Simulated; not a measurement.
## ScH₃: phonons across the zone

Theory: DFT PBE, scalar-relativistic, plane waves, PAW. Settings: 420 eV plane-wave cutoff, Γ-centred 12×12×6 mesh, Gaussian smearing of 0.10 eV. No spin polarisation. Phonons by linear response, acoustic sum rule imposed.

The cell, relaxed at this level:
```
Sc H
1.0
     3.36056    0.00000    0.00000
    -1.68028    2.91033    0.00000
     0.00000    0.00000    6.09779
Sc H
2 6
Cartesian
  0.0000 1.9402 1.5244
  1.6803 0.9701 4.5733
  0.0000 0.0000 1.5244
  0.0000 1.9402 3.6132
  0.0000 1.9402 5.5335
  0.0000 0.0000 4.5733
  1.6803 0.9701 2.4846
  1.6803 0.9701 0.5643
```

The cell was found from a proposed guess, not taken from experiment. In a metal, frequencies and elastic constants depend on the k mesh and the smearing, soft modes and shear constants most. The q mesh is coarse, so values between its points are rough.

Force constants from linear response on a 3×3×1 q mesh.

Question: Is the structure dynamically stable on the q mesh?

Answer: No: at q = (0.333, 0.333, 0.000) a mode is imaginary, 591i cm⁻¹.

Question: Give the frequencies (cm⁻¹) at the zone-boundary points of high symmetry (interpolated where a point lies off the q mesh).

Answer:
```
point                  q                                                                                                frequencies
    M  0.500 0.000 0.000    168 176 188 193 248 324 335 414 622 772 807 867 923 926 933 951 1014 1054 1239 1266 1419 1426 1501 1519
    K  0.333 0.333 0.000  591i 329i 223 223 274 274 278 314 392 849 849 862 878 878 952 987 1030 1030 1252 1252 1446 1446 1478 1478
    A  0.000 0.000 0.500      106 106 106 106 197 197 501 501 737 737 737 737 898 898 898 898 972 972 1275 1275 1411 1411 1411 1411
    L  0.500 0.000 0.500    183 183 226 226 310 310 333 333 694 694 834 834 934 934 944 944 1026 1026 1259 1259 1423 1423 1509 1509
    H  0.333 0.333 0.500  490i 490i 227 227 259 259 274 274 666 666 837 837 894 894 989 989 1020 1020 1258 1258 1447 1447 1475 1475
```

The PBE phonon run behind this took 99 s of wall time on 3 threads of AMD EPYC 9R45 (Zen 5), with a peak memory of 1.7 GiB. Command: `dft run input.yaml --threads 3 --pin off --max-ram 7680MiB --backend cpu --events-out ev --progress --plain --runs-dir out`. The host was shared, and the program was a development build.
